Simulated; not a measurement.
## Electron scattering at the Σ5 (210) boundary in fcc Ni with P (substitutional)

How much does the Σ5 (210) boundary in fcc Ni with P (substitutional) reflect electrons?

Main program and level: unnamed code; plane-wave DFT, PBE, PAW files, collinear spin; relaxation of a bicrystal slab with its lowest layers held; PAW set soft_1, in the first sound run; inputs show where later runs differ.

## Step 1: Starting point

The cell holds 23 atoms: 22 Ni and 1 P. Its edges and angles: a = 4.316 Å, b = 3.524 Å, c = 29.124 Å, α = 90.0°, β = 90.0°, γ = 65.9°. It derives from Ni. built on the (2 1 0) plane; 2 overlapping atoms removed and the grains opened by 0 Å. Vacuum lies along c.

## Step 2: Relaxing the bicrystal

The boundary is built by mirroring the lower grain in the boundary plane and removing any atoms that overlap; then the P is put in at the boundary. A thin bicrystal slab is relaxed first, with the lowest layers held and the upper grain free to shift and open.

The input, input.yaml:

```yaml
crystal:
  lattice:
    - [4.3160009268, 0.0, 0.0]
    - [1.4386669756, 3.2169571544, 0.0]
    - [0.0, 0.0, 29.1237781719]
  atoms:
    - { symbol: Ni, position: [0.0, 0.9999999999, 0.171681022], spin: 1.0 }
    - { symbol: Ni, position: [0.6, 0.6999999999, 0.1987376199], spin: 1.0 }
    - { symbol: Ni, position: [0.2, 0.4, 0.2257942178], spin: 1.0 }
    - { symbol: Ni, position: [0.8, 0.1, 0.2528508157], spin: 1.0 }
    - { symbol: Ni, position: [0.4, 0.8, 0.2799074136], spin: 1.0 }
    - { symbol: Ni, position: [0.0, 0.5, 0.3069640115], spin: 1.0 }
    - { symbol: Ni, position: [0.6, 0.2, 0.3340206094], spin: 1.0 }
    - { symbol: Ni, position: [0.2, 0.9, 0.3610772073], spin: 1.0 }
    - { symbol: Ni, position: [0.8, 0.6, 0.3881338052], spin: 1.0 }
    - { symbol: Ni, position: [0.4, 0.3, 0.4151904031], spin: 1.0 }
    - { symbol: P, position: [0.0, 0.0, 0.442247001] }
    - { symbol: Ni, position: [0.8, 0.6, 0.4963601968], spin: 1.0 }
    - { symbol: Ni, position: [0.2, 0.9, 0.5234167947], spin: 1.0 }
    - { symbol: Ni, position: [0.6, 0.2, 0.5504733926], spin: 1.0 }
    - { symbol: Ni, position: [0.0, 0.5, 0.5775299905], spin: 1.0 }
    - { symbol: Ni, position: [0.4, 0.8, 0.6045865883], spin: 1.0 }
    - { symbol: Ni, position: [0.8, 0.1, 0.6316431862], spin: 1.0 }
    - { symbol: Ni, position: [0.2, 0.4, 0.6586997841], spin: 1.0 }
    - { symbol: Ni, position: [0.6, 0.6999999999, 0.685756382], spin: 1.0 }
    - { symbol: Ni, position: [0.0, 0.9999999999, 0.7128129799], spin: 1.0 }
    - { symbol: Ni, position: [0.4, 0.2999999999, 0.7398695778], spin: 1.0 }
    - { symbol: Ni, position: [0.8, 0.5999999999, 0.7669261757], spin: 1.0 }
    - { symbol: Ni, position: [0.2, 0.8999999999, 0.7939827736], spin: 1.0 }
magnetization:
  spin_polarized: true
kpoints:
  mp_grid: { grid: [7, 7, 1] }
hamiltonian:
  xc: pbe
  pseudopotentials: { kind: paw, paw: { folder: soft_1 } }
scf:
  occupations: { method: fermi_dirac, width: 0.1 }
relax:
  f_tol: 0.03
  max_steps: 80
  constraints: [{ sites: [0, 1, 2, 3] }]
```

Run with:

```bash
> dft run input.yaml --threads 4 --pin off --max-ram 15360MiB --backend cpu --events-out ev --progress --plain --runs-dir out
```

Numbers of over 12 decimals in the logs are rounded to 6 here.

The log of the run:

```text
Engine: dft, aarch64-unknown-linux-gnu
Pseudopotentials: kind: paw
Pseudopotential: Ni, paw, valence charge 18, recommended cutoff 420 eV (normal), soft_1/Ni.paw
Pseudopotential: P, paw, valence charge 5, recommended cutoff 420 eV (normal), soft_1/P.paw
Functional definition: PBE
  parameter kappa = 0.804
  parameter beta = 0.066725
  exchange = pbe_x(kappa = kappa, mu = beta*pi^2/3)
  correlation = pbe_c(beta = beta)
Crystal: 23 atoms, lattice volume = 404.366 Å³
Basis set: ecut = 420 eV, 7829 PW (Γ), exchange–correlation on 60×48×400 points (8 copies of the dense FFT grid, shifted against one another)
Bands: 254, of which v1, the nominal top of the filled ones, is band 201 counted from 1 (200 counted from 0)
Symmetry: 2 space group operations
Space group: Cm (ITA 8), of the structure as read, at distance tolerance 7.4e-5 Å
Magnetic group: BNS 8.32 (UNI 39), of the structure as read, at distance tolerance 7.4e-5 Å
k-points: 16 of 49 (time reversal used)
Non-local potential: Ni, projectors of the file, l = 0: 3, l = 1: 2, l = 2: 3, l = 3: 1
Non-local potential: P, projectors of the file, l = 0: 2, l = 1: 2, l = 2: 1
PAW form: soft (Blöchl's): semilocal exchange-correlation on the pseudo side does not see the compensation charge
PAW one-centre angular grid: Ni, 590 points (default); XC on 64 Gauss nodes
PAW one-centre angular grid: P, 110 points (default); XC on 64 Gauss nodes
Initial density: superposition of atomic densities (neutral atoms: chi_scale 0, normalization atom)
Starting moments: Σ|m| = 22 μB on 22 of 23 sites
Initial wavefunctions: pseudopotential atomic-orbital guess
Functional: x = pbe(κ = 0.804, μ = 0.219515), c = pbe(β = 0.066725)
SCF iter   1: F=—  HF=-129208.024276 eV  |F-HF|=—  |Δ(HF+E_count)|=         —  Δρ=2.97e-2 (↑2.13e-2 ↓2.97e-2)  dr2=2.32e1  dr2_m=3.86e-1  M=19.311 μB ∫|m|=20.503 μB  β_m=0.30  ethr=3.10e-3  ⟨swp⟩=6.8  Hψ=32991  notcnv=0  defer=556
Mixer restart at iter 1: flushing history
preconditioner: auto → LDOS  [metal: Δε(μ)=0.002 eV  Ē_g=7.883 eV  σ=0.100 eV  W_gap=0.01  n_scr=134 (ndim 8)  ℏωp=27.7 eV  f_vac=0.311  D(μ)=40.54/eV (n_scr^D=524)]
spin=Collinear: LDOS preconditioning applied to the charge; magnetization (m = ρ↑ − ρ↓) channel mixes plain (no charge-response kernel on spin).
SCF iter   2: F=—  HF=-129209.499832 eV  |F-HF|=—  |Δ(HF+E_count)|=    1.48e0  Δρ=1.44e-2 (↑1.40e-2 ↓1.44e-2)  dr2=3.24e0  dr2_m=1.98e-1  M=18.268 μB ∫|m|=19.818 μB  β_m=0.31  ethr=3.10e-3  ⟨swp⟩=2.0  Hψ=13070  notcnv=0  defer=914
SCF iter   3: F=—  HF=-129216.511269 eV  |F-HF|=—  |Δ(HF+E_count)|=    7.01e0  Δρ=1.01e-2 (↑7.51e-3 ↓1.01e-2)  dr2=7.37e-1  dr2_m=1.86e-1  M=17.594 μB ∫|m|=19.317 μB  β_m=0.43  ethr=8.07e-4  ⟨swp⟩=2.4  Hψ=12557  notcnv=0  defer=914
SCF iter   4: F=—  HF=-129223.126808 eV  |F-HF|=—  |Δ(HF+E_count)|=    6.62e0  Δρ=1.19e-2 (↑6.49e-3 ↓1.19e-2)  dr2=3.64e-1  dr2_m=2.66e-1  M=16.247 μB ∫|m|=18.311 μB  β_m=0.72  ethr=1.84e-4  ⟨swp⟩=2.6  Hψ=15818  notcnv=0  defer=924
SCF iter   5: F=—  HF=-129225.529885 eV  |F-HF|=—  |Δ(HF+E_count)|=    2.40e0  Δρ=1.26e-2 (↑5.69e-3 ↓1.26e-2)  dr2=4.00e-1  dr2_m=2.25e-1  M=14.849 μB ∫|m|=17.024 μB  β_m=0.71  ethr=9.08e-5  ⟨swp⟩=2.0  Hψ=12982  notcnv=0  defer=943
SCF iter   6: F=—  HF=-129225.879132 eV  |F-HF|=—  |Δ(HF+E_count)|=   3.49e-1  Δρ=7.49e-3 (↑7.49e-3 ↓5.79e-3)  dr2=4.01e-1  dr2_m=9.75e-2  M=13.833 μB ∫|m|=15.936 μB  β_m=0.90  ethr=9.08e-5  ⟨swp⟩=2.0  Hψ=15645  notcnv=0  defer=963
SCF iter   7: F=—  HF=-129225.986182 eV  |F-HF|=—  |Δ(HF+E_count)|=         —  Δρ=8.66e-3 (↑7.81e-3 ↓8.66e-3)  dr2=8.49e-1  dr2_m=6.72e-2  M=12.805 μB ∫|m|=14.669 μB  β_m=0.90  ethr=9.08e-5  ⟨swp⟩=2.1  Hψ=15932  notcnv=0  defer=971
SCF iter   8: F=—  HF=-129225.959044 eV  |F-HF|=—  |Δ(HF+E_count)|=   2.71e-2  Δρ=7.50e-3 (↑4.95e-3 ↓7.50e-3)  dr2=4.57e-1  dr2_m=2.04e-2  M=12.792 μB ∫|m|=14.525 μB  β_m=0.75  ethr=9.08e-5  ⟨swp⟩=2.0  Hψ=15742  notcnv=0  defer=989
SCF iter   9: F=—  HF=-129225.874236 eV  |F-HF|=—  |Δ(HF+E_count)|=   8.48e-2  Δρ=2.64e-3 (↑2.19e-3 ↓2.64e-3)  dr2=5.41e-2  dr2_m=3.54e-3  M=12.821 μB ∫|m|=14.575 μB  β_m=0.65  ethr=9.08e-5  ⟨swp⟩=2.0  Hψ=12724  notcnv=0  defer=992
SCF iter  10: F=—  HF=-129225.862303 eV  |F-HF|=—  |Δ(HF+E_count)|=   1.19e-2  Δρ=1.47e-3 (↑8.07e-4 ↓1.47e-3)  dr2=6.92e-3  dr2_m=3.13e-3  M=12.812 μB ∫|m|=14.576 μB  β_m=0.63  ethr=1.35e-5  ⟨swp⟩=2.6  Hψ=16223  notcnv=0  defer=992
SCF iter  11: F=—  HF=-129225.860085 eV  |F-HF|=—  |Δ(HF+E_count)|=   2.22e-3  Δρ=7.51e-4 (↑5.23e-4 ↓7.51e-4)  dr2=6.73e-3  dr2_m=3.15e-4  M=12.754 μB ∫|m|=14.499 μB  β_m=0.58  ethr=1.73e-6  ⟨swp⟩=2.8  Hψ=15166  notcnv=0  defer=992
SCF iter  12: F=—  HF=-129225.860736 eV  |F-HF|=—  |Δ(HF+E_count)|=   6.51e-4  Δρ=4.33e-4 (↑2.78e-4 ↓4.33e-4)  dr2=1.18e-3  dr2_m=8.95e-5  M=12.784 μB ∫|m|=14.526 μB  β_m=0.46  ethr=1.68e-6  ⟨swp⟩=1.8  Hψ=8850  notcnv=0  defer=992
SCF iter  13: F=—  HF=-129225.860644 eV  |F-HF|=—  |Δ(HF+E_count)|=   9.23e-5  Δρ=8.59e-5 (↑8.59e-5 ↓6.52e-5)  dr2=8.39e-5  dr2_m=8.70e-6  M=12.785 μB ∫|m|=14.524 μB  β_m=0.43  ethr=2.95e-7  ⟨swp⟩=2.0  Hψ=11908  notcnv=0  defer=992
SCF iter  14: F=—  HF=-129225.860638 eV  |F-HF|=—  |Δ(HF+E_count)|=   6.10e-6  Δρ=3.93e-5 (↑2.75e-5 ↓3.93e-5)  dr2=1.01e-5  dr2_m=3.13e-6  M=12.783 μB ∫|m|=14.521 μB  β_m=0.50  ethr=2.09e-8  ⟨swp⟩=2.0  Hψ=11745  notcnv=0  defer=991
SCF iter  15: F=-129225.860629 eV  HF=-129225.860640 eV  |F-HF|=1.11e-5  |Δ(HF+E_count)|=   2.47e-6  Δρ=3.80e-5 (↑2.04e-5 ↓3.80e-5)  dr2=1.26e-5  dr2_m=7.70e-7  M=12.782 μB ∫|m|=14.520 μB  ethr=2.52e-9  ⟨swp⟩=2.2  Hψ=25557  notcnv=0
SCF 1 converged in 15 iterations: F = -129225.860629 eV  dr2 = 1.26e-5
  greatest PAW one-centre occupation: 1.001 electrons in one spin orbital (limit 2), on the Ni atom at site 0 (counted from 0), in its partial waves of l = 1
relax step   1: F+E_penalty+E_count = -129225.86062916 eV  Δ(F+E_penalty+E_count) = +0.000e0 eV  max|allowed force component| = 1.322e0 eV/Å  Δτ_max = 0.0000 Å  (15 SCF iters, dr2 threshold 2.25e-5 eV, accepted)
Initial density: handed on by an earlier stage of this run
Starting moments: Σ|m| = 22 μB on 22 of 23 sites; this step starts from the density that it was given
Initial wavefunctions: those handed on with the density
iter 1 solved again at ethr=8.75e-4 eV; its pass at ethr=3.10e-3 eV (dr2=3.51e0 eV) is discarded
SCF iter   1: F=—  HF=-129226.332486 eV  |F-HF|=—  |Δ(HF+E_count)|=         —  Δρ=1.73e-2 (↑1.18e-2 ↓1.73e-2)  dr2=3.57e0  dr2_m=6.81e-1  M=12.493 μB ∫|m|=14.231 μB  β_m=0.30  ethr=8.75e-4  ⟨swp⟩=1.4  Hψ=30056  notcnv=0  defer=872
[...]
SCF iter   1: F=—  HF=-129227.437941 eV  |F-HF|=—  |Δ(HF+E_count)|=         —  Δρ=1.58e-3 (↑1.45e-3 ↓1.58e-3)  dr2=2.81e-3  dr2_m=7.88e-3  M=11.601 μB ∫|m|=13.221 μB  β_m=0.65  ethr=6.24e-6  ⟨swp⟩=3.3  Hψ=20023  notcnv=0  defer=1009
preconditioner: auto → LDOS  [metal: Δε(μ)=0.004 eV  Ē_g=8.128 eV  σ=0.100 eV  W_gap=0.01  n_scr=34 (ndim 8)  ℏωp=27.7 eV  f_vac=0.347  D(μ)=36.66/eV (n_scr^D=454)]
spin=Collinear: LDOS preconditioning applied to the charge; magnetization (m = ρ↑ − ρ↓) channel mixes plain (no charge-response kernel on spin).
SCF iter   2: F=—  HF=-129227.440371 eV  |F-HF|=—  |Δ(HF+E_count)|=   2.43e-3  Δρ=6.66e-4 (↑6.66e-4 ↓5.41e-4)  dr2=6.06e-3  dr2_m=1.03e-3  M=11.605 μB ∫|m|=13.225 μB  β_m=0.53  ethr=7.02e-7  ⟨swp⟩=2.0  Hψ=15574  notcnv=0  defer=1009
SCF iter   3: F=—  HF=-129227.440547 eV  |F-HF|=—  |Δ(HF+E_count)|=   1.75e-4  Δρ=4.82e-4 (↑4.82e-4 ↓3.94e-4)  dr2=2.22e-3  dr2_m=3.69e-4  M=11.600 μB ∫|m|=13.221 μB  β_m=0.49  ethr=7.02e-7  ⟨swp⟩=2.0  Hψ=14413  notcnv=0  defer=1009
SCF iter   4: F=—  HF=-129227.440356 eV  |F-HF|=—  |Δ(HF+E_count)|=   1.91e-4  Δρ=1.26e-4 (↑1.07e-4 ↓1.26e-4)  dr2=2.77e-4  dr2_m=1.52e-5  M=11.600 μB ∫|m|=13.221 μB  β_m=0.43  ethr=5.54e-7  ⟨swp⟩=2.1  Hψ=11455  notcnv=0  defer=1009
SCF iter   5: F=—  HF=-129227.440325 eV  |F-HF|=—  |Δ(HF+E_count)|=   3.08e-5  Δρ=4.39e-5 (↑4.39e-5 ↓4.08e-5)  dr2=8.48e-6  dr2_m=5.44e-6  M=11.600 μB ∫|m|=13.221 μB  β_m=0.48  ethr=6.90e-8  ⟨swp⟩=2.5  Hψ=11650  notcnv=0  defer=1009
SCF iter   6: F=—  HF=-129227.440328 eV  |F-HF|=—  |Δ(HF+E_count)|=   2.55e-6  Δρ=2.51e-5 (↑2.51e-5 ↓2.43e-5)  dr2=6.65e-6  dr2_m=1.79e-6  M=11.600 μB ∫|m|=13.221 μB  β_m=0.55  ethr=2.12e-9  ⟨swp⟩=2.2  Hψ=13045  notcnv=0  defer=1009
SCF iter   7: F=—  HF=-129227.440330 eV  |F-HF|=—  |Δ(HF+E_count)|=   1.76e-6  Δρ=2.09e-5 (↑1.46e-5 ↓2.09e-5)  dr2=3.27e-6  dr2_m=3.78e-7  M=11.600 μB ∫|m|=13.221 μB  β_m=0.48  ethr=1.66e-9  ⟨swp⟩=2.0  Hψ=11494  notcnv=0  defer=1009
SCF iter   8: F=—  HF=-129227.440329 eV  |F-HF|=—  |Δ(HF+E_count)|=   5.35e-7  Δρ=6.17e-6 (↑6.00e-6 ↓6.17e-6)  dr2=2.26e-7  dr2_m=8.88e-8  M=11.600 μB ∫|m|=13.220 μB  β_m=0.50  ethr=8.16e-10  ⟨swp⟩=2.0  Hψ=12435  notcnv=0  defer=1009
SCF iter   9: F=—  HF=-129227.440329 eV  |F-HF|=—  |Δ(HF+E_count)|=   3.41e-9  Δρ=3.58e-6 (↑3.58e-6 ↓3.23e-6)  dr2=4.94e-8  dr2_m=2.75e-8  M=11.599 μB ∫|m|=13.220 μB  β_m=0.56  ethr=5.65e-11  ⟨swp⟩=3.4  Hψ=17812  notcnv=0  defer=1009
SCF iter  10: F=—  HF=-129227.440329 eV  |F-HF|=—  |Δ(HF+E_count)|=   7.52e-9  Δρ=3.46e-6 (↑1.56e-6 ↓3.46e-6)  dr2=2.67e-7  dr2_m=4.37e-9  M=11.599 μB ∫|m|=13.220 μB  β_m=0.55  ethr=1.23e-11  ⟨swp⟩=2.0  Hψ=12218  notcnv=0  defer=1009
SCF iter  11: F=-129227.440329 eV  HF=-129227.440329 eV  |F-HF|=7.79e-8  |Δ(HF+E_count)|=   2.08e-9  Δρ=2.47e-6 (↑1.30e-6 ↓2.47e-6)  dr2=8.16e-8  dr2_m=2.19e-9  M=11.599 μB ∫|m|=13.220 μB  ethr=1.23e-11  ⟨swp⟩=2.5  Hψ=26265  notcnv=0
SCF 8 converged in 11 iterations: F = -129227.440329 eV  dr2 = 8.16e-8
relax step   8: F+E_penalty+E_count = -129227.44032906 eV  Δ(F+E_penalty+E_count) = -1.870e-3 eV  max|allowed force component| = 3.073e-3 eV/Å  Δτ_max = 0.0193 Å  (11 SCF iters, accepted)
SCF converged after 11 iterations
Magnetization: 11.5994 μB (206.2997 up, 194.7003 down)
Absolute magnetization: 13.2407 μB (∫|ρ↑−ρ↓|, with the PAW one-centre terms)
Spin contamination: 0.2291 ħ² per cell (⟨S²⟩ above its minimum at these occupations)
Per-site moments (μB) at R_I (Å): [(0.821510, 1.027886), (0.743914, 1.023336), (0.670145, 1.023576), (0.673068, 1.023438), (0.659540, 1.023336), (0.626478, 1.019328), (0.550991, 1.018719), (0.294836, 0.904122), (0.135323, 0.933261), (0.013654, 0.950343), (-0.00686478, 0.904122), (0.131685, 0.933419), (0.281064, 0.904845), (0.529148, 1.017732), (0.619391, 1.018712), (0.646625, 1.020856), (0.637267, 1.023854), (0.681994, 1.024115), (0.681290, 1.020049), (0.664978, 0.981688), (0.671275, 0.989603), (0.733421, 1.011684), (0.805254, 0.981688)]
Free energy (F): -129227.440329 eV
Harris-Foulkes:  -129227.440329 eV  (|F-HF|=7.79e-8)
Internal energy: -129226.244027 eV  (E = F + TS)
E sigma→0 (E₀):  -129226.842178 eV
Entropy (-TS):   -1.196302 eV (-52.013 meV/atom)
Fermi energy:    9.383348 eV
--- Per-component energies (eV) ---
  E_band       = -9681.774448
  E_kinetic    = 7534.426922
  E_local      = -746744.940713  (includes V_loc(G=0)·N_el)
  E_nonlocal   = -2542.027003
  E_hartree    = 374264.953063
  E_xc         = -2548.971466
  E_vxc        = -3255.138090  (∫ρ·V_xc dr)
  E_paw        = -37016.553814  (= ΣΔE_a)
  E_vpaw       = -13204.105327  (= ΣTr[D̂ρ^β])
  E_aug_tail   = 0.021181  (compensation charges beyond the density's cutoff)
  E_ewald      = 277826.847805
  E_smearing   = -1.196302  (= −TS)
  E_closure    = -0.000000  (closes the sum)
  Σ components = -129227.440329   (vs F -129227.440329, Δ=0.00e0)
--- Forces (eV/Å), atoms counted from 1 ---
  atom   1  Ni    -0.04984000     0.02228913     0.81670268
  atom   2  Ni     0.06294373    -0.02814929    -0.04149341
  atom   3  Ni     0.03164616    -0.01415259    -0.52625863
  atom   4  Ni    -0.04382649     0.01959980    -0.23868511
  atom   5  Ni    -0.00072029     0.00032212     0.00027767
  atom   6  Ni     0.00009245    -0.00004134     0.00019432
  atom   7  Ni     0.00211940    -0.00094782     0.00210676
  atom   8  Ni    -0.00137887     0.00061665     0.00034337
  atom   9  Ni     0.00100291    -0.00044852    -0.00038958
  atom  10  Ni    -0.00102453     0.00045818    -0.00307256
  atom  11  P      0.00159890    -0.00071505    -0.00065278
  atom  12  Ni    -0.00151595     0.00067795    -0.00034756
  atom  13  Ni     0.00121588    -0.00054376    -0.00059665
  atom  14  Ni    -0.00062247     0.00027838    -0.00228921
  atom  15  Ni    -0.00052859     0.00023639    -0.00159023
  atom  16  Ni    -0.00001558     0.00000697    -0.00018275
  atom  17  Ni     0.00001577    -0.00000705    -0.00184012
  atom  18  Ni    -0.00006490     0.00002902    -0.00133309
  atom  19  Ni    -0.00034722     0.00015528     0.00009574
  atom  20  Ni    -0.00097645     0.00043668    -0.00008735
  atom  21  Ni     0.00009479    -0.00004239    -0.00033189
  atom  22  Ni    -0.00045145     0.00020189    -0.00039127
  atom  23  Ni     0.00057272    -0.00025613    -0.00011758
  max |Σ_I F_I| component: 6.08e-5 eV/Å
--- Relaxed structure (8 steps of the walk, 7 accepted, 0 SCFs on fresh bases) ---
  F+E_penalty+E_count = -129227.44032906 eV   max|allowed force component| = 3.073e-3 eV/Å
  atoms:
    - { symbol: Ni, position: [0.0, 1.000000, 0.171681] }
    - { symbol: Ni, position: [0.600000, 0.700000, 0.198738] }
    - { symbol: Ni, position: [0.200000, 0.4, 0.225794] }
    - { symbol: Ni, position: [0.800000, 0.100000, 0.252851] }
    - { symbol: Ni, position: [0.398505, 0.800747, 0.279440] }
    - { symbol: Ni, position: [8.976071699909327e-5, 0.499955, 0.306705] }
    - { symbol: Ni, position: [0.595384, 0.202308, 0.333418] }
    - { symbol: Ni, position: [0.206717, 0.896641, 0.361089] }
    - { symbol: Ni, position: [0.799022, 0.600489, 0.387441] }
    - { symbol: Ni, position: [0.393520, 0.303240, 0.429655] }
    - { symbol: P, position: [-0.021736, 0.010868, 0.429709] }
    - { symbol: Ni, position: [0.800538, 0.599731, 0.472117] }
    - { symbol: Ni, position: [0.208277, 0.895861, 0.498299] }
    - { symbol: Ni, position: [0.596779, 0.201611, 0.525760] }
    - { symbol: Ni, position: [0.00271908, 0.498640, 0.552811] }
    - { symbol: Ni, position: [0.402555, 0.798723, 0.579948] }
    - { symbol: Ni, position: [0.803121, 0.098439, 0.606419] }
    - { symbol: Ni, position: [0.203833, 0.398084, 0.633833] }
    - { symbol: Ni, position: [0.601401, 0.699300, 0.660553] }
    - { symbol: Ni, position: [0.00217192, 0.998914, 0.687347] }
    - { symbol: Ni, position: [0.409926, 0.295037, 0.716079] }
    - { symbol: Ni, position: [0.806352, 0.596824, 0.740807] }
    - { symbol: Ni, position: [0.202568, 0.898716, 0.764434] }
```

Elapsed: 25 min, on 4 threads of Arm Neoverse V2, shared host; peak memory 3.4 GiB.

The steps of the relaxation:

```
step  energy less that of the first step (eV)  largest force component (eV/Å)
   1                                   0.0000                          1.3222
   2                                  -0.5952                          1.1391
   3                                  -1.0832                          0.7583
   4                                  -1.3609                          0.5124
   5                                  -1.5370                          0.1740
   6                                  -1.5778                          0.0992
   7                                  -1.5771                          0.1135
   8                                  -1.5797                          0.0031
```

Relaxation step 7 was tried and not accepted.

Forces are held to the 2 operations that the run works with; a distortion that breaks them can't arise in this run.

The atoms that moved most (Å):

```
atom     dx      dy      dz  length
Ni23  0.009  -0.004  -0.861   0.861
Ni22  0.023  -0.010  -0.761   0.761
Ni20  0.008  -0.003  -0.742   0.742
Ni17  0.011  -0.005  -0.735   0.735
Ni19  0.005  -0.002  -0.734   0.734
Ni13  0.030  -0.013  -0.732   0.732
Ni18  0.014  -0.006  -0.724   0.724
Ni15  0.010  -0.004  -0.720   0.720
```

This step gave:

```
free energy             : -129227.4403 eV
energy at zero smearing : -129226.8422 eV
Fermi energy            : 9.383 eV
magnetization           : 11.60 μB
absolute magnetization  : 13.24 μB
```

The largest force component on a free atom ends at 0.0031 eV/Å, under the tolerance of 0.03, after 8 steps.

(Part 1 of 2 ends here.)

[Logs are printed without paths, hosts, clocks, repeated set-up lines and the standing remarks that a program may print on its own settings, such as how far it seeks lower states.]

[Hosts, paths, dates, database ids (printed as entryN), source tags and the programs' standing remarks are cut or masked in the printed files.]
